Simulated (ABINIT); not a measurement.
# CrN (Pm-3m) in ABINIT: notebook

Runs on CrN. Level: PBEsol+U. Tasks: single point.

Program: ABINIT 10.8.3 (patched build). These are calculated values, not measurements. Logs are shortened: lines on timing, memory, paths and dates and some standing lists are left out, and cuts for length are marked. The log counts tension as positive stress, the text compression.

## (1) The crystal as given

It takes space group Pm-3m (No. 221, cubic). Conventional cell: a = 2.606 Å, b = 2.606 Å, c = 2.606 Å, α = 90.00°, β = 90.00°, γ = 90.00°. Around Cr (site symmetry m-3m) lie 8 N at 2.26 Å. N (site symmetry m-3m) has 8 Cr at 2.26 Å as nearest neighbours.

The cell comes from a database or a generator and needn't be the stable form of this composition.

## (2) Single point, PBEsol+U, collinear spin, ferromagnetic start

The input, run.abi:

```
# Pseudopotentials
pp_dirpath "./"
pseudos "Cr.GGA_PBE-JTH.xml, N.GGA_PBE-JTH.xml"

# Structure
acell 3*1.0
rprim
     4.9255290596     0.0000000000     0.0000000000
     0.0000000000     4.9255290596     0.0000000000
     0.0000000000     0.0000000000     4.9255290596
ntypat 2
znucl 24 7
natom 2
typat 1 2
xred
     0.0000000000     0.0000000000     0.0000000000
     0.5000000000     0.5000000000     0.5000000000

# Plane-wave basis
ecut 26.0
pawecutdg 48.0
pawxcdev 0

# k points
kptopt 1
ngkpt 10 10 10
nshiftk 1
shiftk 0.0 0.0 0.0

# Exchange and correlation
ixc -116133

# Bands and occupations
nband 15
occopt 3
tsmear 0.05 eV

# Spin
nsppol 2
spinat
     0.0000000000     0.0000000000     3.0000000000
     0.0000000000     0.0000000000     0.0000000000

# DFT+U
usepawu 1
lpawu 2 -1
upawu 0.0 0.0 eV
jpawu 0.0 0.0 eV

# SCF cycle
nstep 100
tolvrs 1.0e-9

# Output
iomode 3
prtwf 0
prtden 0
prteig 0
prtebands 0
enunit 2
```

Potentials or basis: JTH PAW PBE v2.0.

Launch:

```sh
> abinit run.abi > log 2>&1
```

run.abo:

```text
.Version 10.8.3 of ABINIT
 Symmetries : space group Pm -3 m (#221); Bravais cP (primitive cubic)
================================================================================
 Values of the parameters that define the memory need of the present run
     intxc =       0    ionmov =       0      iscf =      17    lmnmax =      18
     lnmax =       6     mgfft =      24  mpssoang =       3    mqgrid =    3001
     natom =       2  nloc_mem =       2    nspden =       2   nspinor =       1
    nsppol =       2      nsym =      48    n1xccc =       1    ntypat =       2
    occopt =       3   xclevel =       2
       mpw =         772          nfft =       13824          nkpt =          56
 PAW method is used; the additional fine FFT grid is defined by:
   mgfftf=        32    nfftf =     32768
================================================================================
================================================================================

--------------------------------------------------------------------------------
------------- Echo of variables that govern the present computation ------------
--------------------------------------------------------------------------------
 -outvars: echo values of preprocessed input variables --------
            acell      1.0000000000E+00  1.0000000000E+00  1.0000000000E+00 Bohr
              amu      5.19961000E+01  1.40067400E+01
             ecut      2.60000000E+01 Hartree
           enunit           2
                       outvar_i_n : Printing only first  50 k-points.
              ixc     -116133
                       outvar_i_n : Printing only first  50 k-points.
         kptrlatt       10    0    0      0   10    0      0    0   10
          kptrlen      4.92552906E+01
            lpawu           2      -1
            natom           2
            nband          15
            ngfft          24      24      24
          ngfftdg          32      32      32
             nkpt          56
           nspden           2
           nsppol           2
            nstep         100
             nsym          48
           ntypat           2
                       prtocc : prtvol=0, do not print more k-points.
                       1.000000  1.000000  1.000000  1.000000  1.000000  1.000000
                       1.000000  1.000000  1.000000  1.000000  0.000000  0.000000
                       0.000000  0.000000  0.000000
                       1.000000  1.000000  1.000000  1.000000  1.000000  1.000000
                       1.000000  1.000000  1.000000  1.000000  0.000000  0.000000
                       0.000000  0.000000  0.000000
                       1.000000  1.000000  1.000000  1.000000  1.000000  1.000000
                       1.000000  1.000000  1.000000  1.000000  0.000000  0.000000
                       0.000000  0.000000  0.000000
                       1.000000  1.000000  1.000000  1.000000  1.000000  1.000000
                       1.000000  1.000000  1.000000  1.000000  0.000000  0.000000
                       0.000000  0.000000  0.000000
                       1.000000  1.000000  1.000000  1.000000  1.000000  1.000000
                       1.000000  1.000000  1.000000  1.000000  0.000000  0.000000
                       0.000000  0.000000  0.000000
                       1.000000  1.000000  1.000000  1.000000  1.000000  1.000000
                       1.000000  1.000000  1.000000  1.000000  0.000000  0.000000
[... 118 lines left out ...]
                       1.000000  1.000000  1.000000  1.000000  1.000000  1.000000
                       1.000000  1.000000  1.000000  0.000000  0.000000  0.000000
                       0.000000  0.000000  0.000000
                       1.000000  1.000000  1.000000  1.000000  1.000000  1.000000
                       1.000000  1.000000  1.000000  0.000000  0.000000  0.000000
                       0.000000  0.000000  0.000000
                       1.000000  1.000000  1.000000  1.000000  1.000000  1.000000
                       1.000000  1.000000  1.000000  0.000000  0.000000  0.000000
                       0.000000  0.000000  0.000000
                       1.000000  1.000000  1.000000  1.000000  1.000000  1.000000
                       1.000000  1.000000  1.000000  0.000000  0.000000  0.000000
                       0.000000  0.000000  0.000000
                       1.000000  1.000000  1.000000  1.000000  1.000000  1.000000
                       1.000000  1.000000  1.000000  0.000000  0.000000  0.000000
                       0.000000  0.000000  0.000000
                       prtocc : prtvol=0, do not print more k-points.
           occopt           3
        pawecutdg      4.80000000E+01 Hartree
         pawxcdev           0
           prtden           0
        prtebands           0
           prteig           0
            prtwf           0
            rprim      4.9255290596E+00  0.0000000000E+00  0.0000000000E+00
[... 30 lines left out ...]
    2      1.30323886410627     1.30323886410627     1.30323886410627

 cartesian forces (hartree/bohr) at end:
    1     -0.00000000000000    -0.00000000000000    -0.00000000000000
    2     -0.00000000000000    -0.00000000000000    -0.00000000000000
 frms,max,avg= 0.0000000E+00 0.0000000E+00   0.000E+00  0.000E+00  0.000E+00 h/b

 cartesian forces (eV/Angstrom) at end:
    1     -0.00000000000000    -0.00000000000000    -0.00000000000000
    2     -0.00000000000000    -0.00000000000000    -0.00000000000000
 frms,max,avg= 0.0000000E+00 0.0000000E+00   0.000E+00  0.000E+00  0.000E+00 e/A
 length scales=  1.000000000000  1.000000000000  1.000000000000 bohr
              =  0.529177210544  0.529177210544  0.529177210544 angstroms
 Fermi (or HOMO) energy (hartree) =   0.38794   Average Vxc (hartree)=  -0.49390
 Magnetization (Bohr magneton)=  1.08207969E+00
 Total spin up =  1.00410398E+01   Total spin down =  8.95896015E+00
 Eigenvalues (hartree) for nkpt=  56  k points, SPIN UP:
 kpt#   1, nband= 15, wtk=  0.00100, kpt=  0.0000  0.0000  0.0000 (reduced coord)
  -2.28028   -1.22254   -1.22254   -1.22254   -0.24402    0.26346    0.26346    0.35174
   0.35174    0.35174    0.39482    0.39482    0.39482    0.58704    0.97013
      occupation numbers for kpt#   1
   1.00000    1.00000    1.00000    1.00000    1.00000    1.00000    1.00000    1.00000
   1.00000    1.00000    0.02309    0.02309    0.02309    0.00000    0.00000
 prteigrs : prtvol=0 or 1, do not print more k-points.

 Eigenvalues (hartree) for nkpt=  56  k points, SPIN DOWN:
 kpt#   1, nband= 15, wtk=  0.00100, kpt=  0.0000  0.0000  0.0000 (reduced coord)
  -2.23228   -1.17504   -1.17504   -1.17504   -0.24894    0.29196    0.29196    0.34199
   0.34199    0.34199    0.44671    0.44671    0.44671    0.59479    0.98138
      occupation numbers for kpt#   1
   1.00000    1.00000    1.00000    1.00000    1.00000    1.00000    1.00000    1.00000
   1.00000    1.00000    0.00000    0.00000    0.00000    0.00000    0.00000
 prteigrs : prtvol=0 or 1, do not print more k-points.

 Fermi (or HOMO) energy (eV) =  10.55632   Average Vxc (eV)= -13.43975
 Eigenvalues (   eV  ) for nkpt=  56  k points, SPIN UP:
 kpt#   1, nband= 15, wtk=  0.00100, kpt=  0.0000  0.0000  0.0000 (reduced coord)
 -62.04956  -33.26691  -33.26691  -33.26691   -6.64020    7.16914    7.16914    9.57146
   9.57146    9.57146   10.74357   10.74357   10.74357   15.97413   26.39854
 prteigrs : prtvol=0 or 1, do not print more k-points.

 Eigenvalues (   eV  ) for nkpt=  56  k points, SPIN DOWN:
 kpt#   1, nband= 15, wtk=  0.00100, kpt=  0.0000  0.0000  0.0000 (reduced coord)
 -60.74343  -31.97450  -31.97450  -31.97450   -6.77387    7.94470    7.94470    9.30606
   9.30606    9.30606   12.15561   12.15561   12.15561   16.18511   26.70471
 prteigrs : prtvol=0 or 1, do not print more k-points.

--- !EnergyTerms
iteration_state     : {dtset: 1, }
comment             : Components of total free energy in Hartree
kinetic             :  2.05621184340194E+01
hartree             :  1.77317835664749E+01
xc                  : -7.15786382703639E+00
Ewald energy        : -7.50491743956121E+01
psp_core            :  4.78692881473602E+00
local_psp           : -5.40976027218449E+01
PAW spherical_terms : -4.10961630332988E+00
internal            : -9.73334264325929E+01
'-kT*entropy'       : -4.75467086195835E-04
total_energy        : -9.73339018996790E+01
total_energy_eV     : -2.64859039942059E+03
...

--- !EnergyTermsDC
iteration_state     : {dtset: 1, }
comment             : '"Double-counting" decomposition of free energy'
band_energy         : -9.68100462655379E+00
Ewald energy        : -7.50491743956121E+01
psp_core            :  4.78692881473602E+00
xc_dc               : -1.58522540626011E+01
PAW spherical_terms : -1.53790380400193E+00
internal            : -9.73334080740328E+01
'-kT*entropy'       : -4.75467086195835E-04
total_energy_dc     : -9.73338835411190E+01
total_energy_dc_eV  : -2.64858989985872E+03
...

--- !EnergyTermsWithPAWCore
iteration_state     : {dtset: 1, }
comment             : 'Components of total free energy, including PAW core contributions'
Total energy        : -1.10437387973649E+03
Total energy DC     : -1.10437386137793E+03
Total energy (eV)   : -3.00515442014821E+04
Total energy DC (eV): -3.00515437019203E+04
...

 Cartesian components of stress tensor (hartree/bohr^3)
  sigma(1 1)=  1.24809310E-03  sigma(3 2)=  0.00000000E+00
  sigma(2 2)=  1.24809310E-03  sigma(3 1)=  0.00000000E+00
  sigma(3 3)=  1.24809310E-03  sigma(2 1)=  0.00000000E+00

-Cartesian components of stress tensor (GPa)         [Pressure= -3.6720E+01 GPa]
- sigma(1 1)=  3.67201667E+01  sigma(3 2)=  0.00000000E+00
- sigma(2 2)=  3.67201667E+01  sigma(3 1)=  0.00000000E+00
- sigma(3 3)=  3.67201667E+01  sigma(2 1)=  0.00000000E+00

== END DATASET(S) ==============================================================
================================================================================

 -outvars: echo values of variables after computation  --------
            acell      1.0000000000E+00  1.0000000000E+00  1.0000000000E+00 Bohr
           etotal     -9.7333883541E+01
            fcart     -0.0000000000E+00 -0.0000000000E+00 -0.0000000000E+00
                      -0.0000000000E+00 -0.0000000000E+00 -0.0000000000E+00
            rprim      4.9255290596E+00  0.0000000000E+00  0.0000000000E+00
                       0.0000000000E+00  4.9255290596E+00  0.0000000000E+00
                       0.0000000000E+00  0.0000000000E+00  4.9255290596E+00
           strten      1.2480930991E-03  1.2480930991E-03  1.2480930991E-03
                       0.0000000000E+00  0.0000000000E+00  0.0000000000E+00
           xangst      0.0000000000E+00  0.0000000000E+00  0.0000000000E+00
                       1.3032388641E+00  1.3032388641E+00  1.3032388641E+00
             xred      0.0000000000E+00  0.0000000000E+00  0.0000000000E+00
                       5.0000000000E-01  5.0000000000E-01  5.0000000000E-01
 Calculation completed.
```

Wall time 58 s (1 thread of Arm Neoverse V2, shared host); peak memory 0.14 GiB.

What came out:

| Item | Value |
| --- | --- |
| Free energy | -2648.5899 eV |
| Pressure | -36.7 GPa |
| Band gap on the k mesh | none (metal or under the smearing width) |
| Net moment | 1.08 μB per cell |
| Site moments | Cr +1.19; N -0.13 μB |
| Valence electrons inside the program's atomic spheres | Cr 12.08; N 2.46 |

Eigenvalues of the final occupation matrices:
| site | spin | trace | eigenvalues |
| --- | --- | --- | --- |
| atom 1 | 1 | 2.43 | 0.47 0.47 0.47 0.51 0.51 |
| atom 1 | 2 | 1.26 | 0.16 0.16 0.16 0.39 0.39 |

Caveat: the pressure on the cell as given is tens of GPa; the PAW data sets were made with another functional, which shifts forces and pressure a little; a cell with one magnetic atom can't hold antiferromagnetic order, which such compounds often take.

## (3) Single point, PBEsol+U, collinear spin, ferromagnetic start

Changes to run.abi since step 2:

```diff
@@ -46,3 +46,3 @@
 lpawu 2 -1
-upawu 0.0 0.0 eV
+upawu 2.0 0.0 eV
 jpawu 0.0 0.0 eV
```

Potentials or basis: JTH PAW PBE v2.0.

Launch:

```sh
> abinit run.abi > log 2>&1
```

Wall time 57 s (1 thread of Arm Neoverse V2, shared host); peak memory 0.14 GiB.

Results (log left out):

| Quantity | Value |
| --- | --- |
| Free energy | -2646.5017 eV |
| Pressure | -32.5 GPa |
| Band gap on the k mesh | none (metal or under the smearing width) |
| Net moment | 1.19 μB per cell |
| Site moments | Cr +1.43; N -0.21 μB |
| Valence electrons inside the program's atomic spheres | Cr 12.07; N 2.47 |

Levels at points of the mesh, in eV from the Fermi level:
Spin up:
```csv
k point,band 6,band 7,band 8,band 9,band 10,band 11,band 12,band 13,band 14,band 15
"(0.00, 0.00, 0.00)",-3.42,-3.42,-0.72,-0.72,-0.72,0.10,0.10,0.10,5.56,15.92
"(0.50, 0.00, 0.00)",-8.26,-3.18,-3.18,-2.77,0.25,1.24,3.15,3.15,9.53,11.88
"(0.50, 0.50, 0.00)",-5.19,-5.19,-2.65,-0.98,-0.98,-0.11,0.51,1.32,8.12,14.18
"(0.50, 0.50, 0.50)",-7.00,-7.00,-7.00,1.39,1.39,3.29,3.29,3.29,7.66,7.66
```
Spin down:
```tsv
k point	band 5	band 6	band 7	band 8	band 9	band 10	band 11	band 12	band 13	band 14
(0.00, 0.00, 0.00)	-17.26	-2.29	-2.29	-1.19	-1.19	-1.19	2.52	2.52	2.52	5.73
(0.50, 0.00, 0.00)	-14.97	-8.20	-2.46	-2.46	-1.55	2.42	2.70	4.23	4.23	9.74
(0.50, 0.50, 0.00)	-14.29	-5.41	-5.41	-1.55	-0.07	1.26	1.26	1.80	2.79	8.98
(0.50, 0.50, 0.50)	-12.34	-6.56	-6.56	-6.56	2.87	2.87	4.74	4.74	4.74	8.13
```

Eigenvalues of the final occupation matrices:
| site | spin | trace | eigenvalues |
| --- | --- | --- | --- |
| atom 1 | 1 | 2.54 | 0.51 0.51 0.51 0.51 0.51 |
| atom 1 | 2 | 1.13 | 0.13 0.13 0.13 0.37 0.37 |

Caveat: the pressure on the cell as given is tens of GPa; the PAW data sets were made with another functional, which shifts forces and pressure a little; a cell with one magnetic atom can't hold antiferromagnetic order, which such compounds often take.

## (4) Single point, PBEsol+U, collinear spin, ferromagnetic start

Changes to run.abi since step 3:

```diff
@@ -46,3 +46,3 @@
 lpawu 2 -1
-upawu 2.0 0.0 eV
+upawu 6.0 0.0 eV
 jpawu 0.0 0.0 eV
```

Launch:

```sh
> abinit run.abi > log 2>&1
```

Wall time 66 s (1 thread of Arm Neoverse V2, shared host); peak memory 0.14 GiB.

The run converged. Its results:

```yaml
Free_energy: -2643.7746 eV
Pressure: 14.6 GPa
Band_gap_on_the_k_mesh: none (metal or under the smearing width)
Net_moment: 3.01 μB per cell
Site_moments: Cr +3.34; N -0.38 μB
Valence_electrons_inside_the_program's_atomic_spheres: Cr 12.12; N 2.51
```

Levels at points of the mesh, in eV from the Fermi level:
Spin up:
```
           k point  band 7  band 8  band 9  band 10  band 11  band 12  band 13  band 14  band 15
(0.00, 0.00, 0.00)   -5.50   -0.39   -0.39    -0.39    -0.17    -0.17    -0.17     5.61    15.24
(0.50, 0.00, 0.00)   -4.97   -3.30   -3.30    -0.69    -0.24     3.42     3.42     9.47    12.00
(0.50, 0.50, 0.00)   -4.88   -4.62   -1.48    -1.48    -1.09    -0.41     1.16     7.39    14.18
(0.50, 0.50, 0.50)   -7.05   -7.05   -1.03    -1.03     3.34     3.34     3.34     7.38     7.38
```
Spin down:
```tsv
k point	band 4	band 5	band 6	band 7	band 8	band 9	band 10	band 11	band 12	band 13
(0.00, 0.00, 0.00)	-40.27	-17.05	-1.00	-1.00	-1.00	1.31	1.31	5.89	5.89	5.89
(0.50, 0.00, 0.00)	-40.23	-14.78	-7.66	-1.60	-1.60	2.49	6.13	6.65	6.84	6.84
(0.50, 0.50, 0.00)	-40.19	-14.03	-5.17	-5.17	0.09	1.61	4.33	4.33	4.57	7.74
(0.50, 0.50, 0.50)	-40.59	-12.20	-5.85	-5.85	-5.85	7.41	7.41	7.41	7.84	7.84
```

Eigenvalues of the final occupation matrices:
```csv
site,spin,trace,eigenvalues
atom 1,1,3.55,0.61 0.61 0.61 0.86 0.86
atom 1,2,0.23,0.02 0.02 0.07 0.07 0.07
```

Caveat: the PAW data sets were made with another functional, which shifts forces and pressure a little; a cell with one magnetic atom can't hold antiferromagnetic order, which such compounds often take. The state reached can hang on the start; a lower one may exist.

## (5) Single point, PBEsol+U, collinear spin, ferromagnetic start

Changes to run.abi since step 4:

```diff
@@ -46,3 +46,3 @@
 lpawu 2 -1
-upawu 6.0 0.0 eV
+upawu 8.0 0.0 eV
 jpawu 0.0 0.0 eV
```

Launch:

```sh
> abinit run.abi > log 2>&1
```

Wall time 74 s (1 thread of Arm Neoverse V2, shared host); peak memory 0.14 GiB.

It converged, with:

| Quantity | Value |
| --- | --- |
| Free energy | -2642.6345 eV |
| Pressure | 18.8 GPa |
| Band gap on the k mesh | none (metal or under the smearing width) |
| Net moment | 3.02 μB per cell |
| Site moments | Cr +3.45; N -0.43 μB |
| Valence electrons inside the program's atomic spheres | Cr 12.14; N 2.51 |

Levels at points of the mesh, in eV from the Fermi level:
Spin up:
```
           k point  band 7  band 8  band 9  band 10  band 11  band 12  band 13  band 14  band 15
(0.00, 0.00, 0.00)   -5.96   -0.43   -0.43    -0.43     0.05     0.05     0.05     5.83    15.19
(0.50, 0.00, 0.00)   -5.46   -3.25   -3.25    -1.11    -0.28     3.56     3.56     9.68    12.21
(0.50, 0.50, 0.00)   -4.67   -4.67   -1.68    -1.51    -1.51    -0.40     1.38     7.42    14.40
(0.50, 0.50, 0.50)   -6.96   -6.96   -1.62    -1.62     3.43     3.43     3.43     7.56     7.56
```
Spin down:
```tsv
k point	band 6	band 7	band 8	band 9	band 10	band 11
(0.00, 0.00, 0.00)	-0.91	-0.91	-0.91	2.21	2.21	6.68
(0.50, 0.00, 0.00)	-7.50	-1.34	-1.34	3.54	7.41	7.71
(0.50, 0.50, 0.00)	-5.06	-5.06	0.17	2.32	5.46	5.46
(0.50, 0.50, 0.50)	-5.58	-5.58	-5.58	8.41	8.41	8.41
```

Eigenvalues of the final occupation matrices:
| site | spin | trace | eigenvalues |
| --- | --- | --- | --- |
| atom 1 | 1 | 3.62 | 0.62 0.62 0.62 0.88 0.88 |
| atom 1 | 2 | 0.19 | 0.01 0.01 0.05 0.05 0.05 |

Caveat: the PAW data sets were made with another functional, which shifts forces and pressure a little; a cell with one magnetic atom can't hold antiferromagnetic order, which such compounds often take. The state reached can hang on the start; a lower one may exist.

## (6) Overview

```tsv
U	gap on the mesh (eV)	pressure (GPa)	moment (μB)
Cr d U = 0 eV	none	-36.7	1.08
Cr d U = 2 eV	none	-32.5	1.19
Cr d U = 6 eV	none	14.6	3.01
Cr d U = 8 eV	none	18.8	3.02
```

Alike in all rows: task single point; level PBEsol+U; potentials or basis JTH PAW PBE v2.0; spin collinear, ferromagnetic start; cell as given; k mesh 10 × 10 × 10; cutoff (eV) 707; smearing fermi-dirac 0.05 eV.

Every run on the cell as given and a fine mesh finds a metal.

Caveats: the PAW data sets were made with another functional, which shifts forces and pressure a little; a cell with one magnetic atom can't hold antiferromagnetic order, which such compounds often take; the pressure on the cell as given is tens of GPa (some runs).

Total energies depend on the potentials used, so only differences within one code and one set of settings carry meaning.
